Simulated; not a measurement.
Theory: DFT PBE, scalar-relativistic, plane waves, PAW. All cells share a 420 eV cutoff and Γ-centred k meshes spaced at most about 0.3 Å⁻¹ (about 0.25 or finer for metals, 2π included). No spin polarisation.

These are static total energies at zero pressure.

Compare these two cells of W4N, each relaxed at this level.

A.

```yaml
crystal:
  lattice:
    - [4.13407, 0.00000, 0.00000]
    - [0.00000, 4.13407, 0.00000]
    - [0.00000, 0.00000, 4.13407]
  atoms:
    - { symbol: W, position: [0.50000, 0.00000, 0.00000] }
    - { symbol: W, position: [0.00000, 0.50000, 0.00000] }
    - { symbol: W, position: [0.00000, 0.00000, 0.50000] }
    - { symbol: W, position: [0.50000, 0.50000, 0.50000] }
    - { symbol: N, position: [0.00000, 0.00000, 0.00000] }
```

B.

```yaml
crystal:
  lattice:
    - [4.12172, 0.00000, 0.00000]
    - [0.00000, 4.12172, 0.00000]
    - [0.00000, 0.00000, 4.19562]
  atoms:
    - { symbol: W, position: [0.00000, 0.00000, 0.00000] }
    - { symbol: W, position: [0.00000, 0.50000, 0.54910] }
    - { symbol: W, position: [0.50000, 0.00000, 0.45089] }
    - { symbol: W, position: [0.50000, 0.50000, 0.00000] }
    - { symbol: N, position: [0.50000, 0.50000, 0.50000] }
```

Question: Which is lower in energy, and by how much?

Answer: B is lower, by 18 meV/atom. The two are nearly one structure: a small distortion parts them. A has space group Pm-3m (No. 221), 14.1 Å³/atom and no gap on its mesh; B has space group P-4m2 (No. 115), 14.3 Å³/atom and no gap. Even the lower one lies +0.12 eV/atom against the reference forms of the elements (uncorrected), a margin that errors in the energy of the gaseous reference can exceed. In A, W on a site of symmetry 4/mmm is surrounded by 2 N at 2.07 Å and 12 W at 2.92 Å; W on a site of symmetry m-3m has 12 W at 2.92 Å; N has 6 W at 2.07 Å. In B, around W on a site of symmetry -4m2 lie 8 W at 2.80–2.91 Å and 4 W at 3.09 Å; around W on a site of symmetry 2mm lie 2 N at 2.07 Å and 12 W at 2.80–3.09 Å; N is surrounded by 6 W at 2.07–2.10 Å; 1 more site not described. Both come from invented guesses. Shaken at random and relaxed again, B came back. The lowest form computed isn't among them: it has space group C2/m (No. 12), 13.9 Å³/atom and lies 109 meV/atom below the best shown.

For metals, differences of a few meV/atom aren't resolved. These runs have no spin–orbit coupling, which can matter for W. A magnetic state wasn't ruled out in cells without spin, among them Pm-3m, P-4m2. Cells without such a test can be saddle points. Some candidate types were left out of the draw beforehand, so a known form may be missing.
